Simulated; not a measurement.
**BaO: a single-point run**

The task is a single-point run on BaO. The structure is shown as the input types it.

Computed with an electronic-structure code (density functional or hybrid calculation with the settings of its input, plane waves (as first typed), unless a step's input says otherwise).

1 further run of the same task is left out (it didn't finish).

## (1) The starting structure

It takes space group Fm-3m (No. 225, cubic). Conventional cell: a = 5.544 Å, b = 5.544 Å, c = 5.544 Å, α = 90.00°, β = 90.00°, γ = 90.00°. Ba (site symmetry m-3m) has 6 O at 2.77 Å as nearest neighbours. O (site symmetry m-3m) is surrounded by 6 Ba at 2.77 Å.

As a file:

```xyz
2
Lattice="0.0000 2.7719 2.7719 2.7719 0.0000 2.7719 2.7719 2.7719 0.0000" Properties=species:S:1:pos:R:3 pbc="T T T"
Ba    0.0000    0.0000    0.0000
O     2.7719    2.7719    2.7719
```

## (2) Running it

Input file input.yaml:

```yaml
crystal:
  lattice:
    - [0.0, 2.771942684, 2.771942684]
    - [2.771942684, 0.0, 2.771942684]
    - [2.771942684, 2.771942684, 0.0]
  atoms:
    - { symbol: Ba, position: [0.0, 0.0, 0.0] }
    - { symbol: O, position: [0.5, 0.5, 0.5] }
kpoints:
  mp_grid: { grid: [6, 6, 6] }
hamiltonian:
  xc: r2scan
scf:
  occupations: { method: fixed }
  n_extra_bands: 4
  max_iter: 83
output:
  forces: true
  stress: true
  eigenvalues: true
basis:
  ecutwfc: 80
```

Started as:

```console
dft run input.yaml --threads 4 --pin off --max-ram 3686MiB --backend cpu --events-out ev --progress --plain --runs-dir out
```

Q: Will this input give a usable result? If not, why, and what should change?

This run ends as converged, with warnings (cutoff below recommended, metallic iterate). It gives a pressure of 33 GPa, which is large; a structure far from rest gives such values too, whatever the setting.

The suspect setting: basis.ecutwfc is 80. The cutoff lies far under what these potentials need. The potentials' recommended cutoff is 500 eV.

Run again and compare: delete basis.ecutwfc (the default then holds).

Run times: of two timed runs behind this (inputs of 2 atoms), the shorter needed 0.45 s of wall time and the longer 0.97 s, on 4 threads (processor not recorded). Among them: r2SCAN single point, 0.97 s. The program was a development build.
